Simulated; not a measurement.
**NaSrGeTeO6 single point**

input.yaml

```yaml
crystal:
  lattice:
    - [2.802226, 4.593351, -0.102531]
    - [-2.666936, 4.515242, 0.035125]
    - [-0.146849, -0.041515, 5.744959]
  atoms:
    - { symbol: Sr, position: [0.985084, 0.04863, 0.978149] }
    - { symbol: O, position: [0.387492, 0.648689, 0.280156] }
    - { symbol: O, position: [0.978668, 0.366794, 0.304603] }
    - { symbol: O, position: [0.619319, 0.983765, 0.333649] }
    - { symbol: O, position: [0.967463, 0.640851, 0.668114] }
    - { symbol: O, position: [0.617634, 0.382315, 0.709025] }
    - { symbol: O, position: [0.381812, 0.975375, 0.693784] }
    - { symbol: Ge, position: [0.665926, 0.659694, 0.518611] }
    - { symbol: Te, position: [0.289863, 0.336871, 0.494987] }
    - { symbol: Na, position: [0.924849, 0.97673, 0.478261] }
kpoints:
  mp_grid: { grid: [4, 4, 3], shift: [0.5, 0.0, 0.5] }
magnetization:
  spin_polarized: false
scf:
  occupations: { method: fermi_dirac }
  lower_state_search: "off"
  max_iter: 200
hamiltonian:
  pseudopotentials: { kind: paw }
  xc: pbe
total_charge: 1
basis:
  ecutwfc: 420
  fft_grid_basis: typed
output:
  forces: true
  stress: true
  eigenvalues: true
  bader: true
  populations: true
  elf: true
  write_potential: true
  volumetric_format: npy
  dos:
    e_range: [-12, 8]
    de: 0.05
    projected: { site_lists: { Ge: [Ge], Na: [Na], O: [O], Sr: [Sr], Te: [Te] } }
checkpoint:
  read: saved_state
```

The run starts from an earlier solution of this cell. 

Output (shortened):

```
Pseudopotentials: kind: paw
Pseudopotential: Sr, paw, valence charge 10, recommended cutoff 420 eV (normal), Sr.paw
Pseudopotential: O, paw, valence charge 6, recommended cutoff 420 eV (normal), O.paw
Pseudopotential: Ge, paw, valence charge 14, recommended cutoff 420 eV (normal), Ge.paw
Pseudopotential: Te, paw, valence charge 16, recommended cutoff 420 eV (normal), Te.paw
Pseudopotential: Na, paw, valence charge 9, recommended cutoff 420 eV (normal), Na.paw
Functional definition: PBE
  exchange = pbe_x(kappa = kappa, mu = beta*pi^2/3)
  correlation = pbe_c(beta = beta)
Crystal: 10 atoms, lattice volume = 142.967 Å³
Basis set: ecut = 420 eV, 2773 PW (Γ), exchange–correlation on 72×72×80 points (8 copies of the dense FFT grid, shifted against one another)
Bands: 52, of which v1, the nominal top of the filled ones, is band 42 counted from 1 (41 counted from 0)
Symmetry: 1 space group operations
Space group: P1 (ITA 1), of the structure as read, at distance tolerance 5.2e-5 Å
k-points: 24 of 48 (time reversal used)
Initial density: read from a saved state, or passed on in memory by an earlier SCF of this step, an earlier step, the calling program or the single point that the run made first
Functional: x = pbe(κ = 0.804, μ = 0.2195), c = pbe(β = 0.0667)
Free energy (F): -19717.1013 eV
Harris-Foulkes:  -19717.1013 eV  (|F-HF|=1.05e-7)
Internal energy: -19717.1007 eV  (E = F + TS)
E sigma→0 (E₀):  -19717.1010 eV
Entropy (-TS):   -0.0007 eV (-0.066 meV/atom)
Fermi energy:    6.7761 eV
--- Forces (eV/Å), atoms counted from 1 ---
  atom   1  Sr     0.6124    -0.0209     0.6316
  atom   2  O      0.5009    -2.0515     2.2336
  atom   3  O     -0.2100    -0.1276     0.3697
  atom   4  O     -3.4355    -2.5777    -2.3099
  atom   5  O      2.9135     0.5253     2.2870
  atom   6  O     -0.7916    -0.5905    -1.6182
  atom   7  O     -1.7255     0.2292     0.0529
  atom   8  Ge    -2.7817    -3.4165    -1.9340
  atom   9  Te     3.5515     2.3965    -0.5734
  atom  10  Na     1.3659     5.6335     0.8606
--- Stress (GPa, compression-positive) ---
       -0.6872       3.6271       3.6743
        3.6271       7.3032       4.8899
        3.6743       4.8899       6.8562
  P = ⅓ Tr σ = 4.4907 GPa (44.907 kbar)
--- Löwdin populations: 10 sites ---
  site symbol       q [e]
     0     Sr      8.1837
     1      O      6.7306
     2      O      6.8244
     3      O      6.8194
     4      O      6.8051
     5      O      6.8117
     6      O      6.8000
     7     Ge     12.5623
     8     Te     13.6263
     9     Na      8.2873
  spilling = 0.0065 (of n_electrons = 84.0000)
```

Total energies depend on the potentials used, so only differences within one code and one set of settings carry meaning.

Origin: a cell with a point defect, so it need not be a known compound. Caveats: atoms or cell far from equilibrium; charged cell with a uniform background.

Run time: the run behind this (10 atoms in its input) took 55 s of wall time on 2 threads (processor not recorded). The program was a development build.
